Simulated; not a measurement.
Crystal: TiTe.

```
Ti Te
1.0
     0.00000    3.05007    3.05007
     3.05007    0.00000    3.05007
     3.05007    3.05007    0.00000
Ti Te
1 1
Direct
  0.50000 0.50000 0.50000
  0.00000 0.00000 0.00000
```

The cell comes from a database or a generator and needn't be the stable form of this composition.

* Program: an electronic-structure code
* Task: relaxation of cell and atoms
* Functional: PBEsol
* Potentials or basis: built-in PAW
* Cutoff: 420 eV (not typed: the program's choice for these potentials)
* k mesh: 8 × 8 × 8
* Occupations: fermi-dirac, width 0.05 eV
* Spin: no spin polarisation

At the start: volume 28.37 Å³/atom.

Problem. How do energy, volume and symmetry change on relaxing?

Solution. It ends after 6 steps and the volume is 21.54 Å³/atom (-24.1 %); space group Fm-3m (No. 225, to 0.05 Å).

Step by step:
```csv
step,energy change (eV),largest force (eV/Å),volume (Å³)
1,0.0000,0.0000,56.75
2,-0.5544,0.0000,48.85
3,-0.7142,0.0000,41.72
4,-0.7256,0.0000,43.39
5,-0.7263,0.0000,43.08
6,-0.7248,0.0000,43.08
```

Final structure:
```
CELL_PARAMETERS angstrom
0.00000 2.78234 2.78234
2.78234 0.00000 2.78234
2.78234 2.78234 0.00000
ATOMIC_POSITIONS crystal
Ti 0.50000 0.50000 0.50000
Te 0.00000 0.00000 0.00000
```

Caveat: the volume moved by over 15 %; the plane-wave basis is chosen anew once the cell has moved, so the energies of steps on either side of that aren't comparable; the PAW data sets come from PBE, with cores solved anew for the run's functional, which leaves a small shift of forces and pressure.

The PBEsol cell relaxation behind this (2 atoms in its input) needed 6.8 s of wall time on 2 threads of Intel Xeon Platinum 8259CL (Skylake/Cascade Lake), with a peak memory of 0.43 GiB. Command: `dft run input.yaml --threads 2 --pin off --max-ram 5632MiB --backend cpu --events-out ev --progress --plain --runs-dir out`. The host was shared with other jobs. The program was a development build.
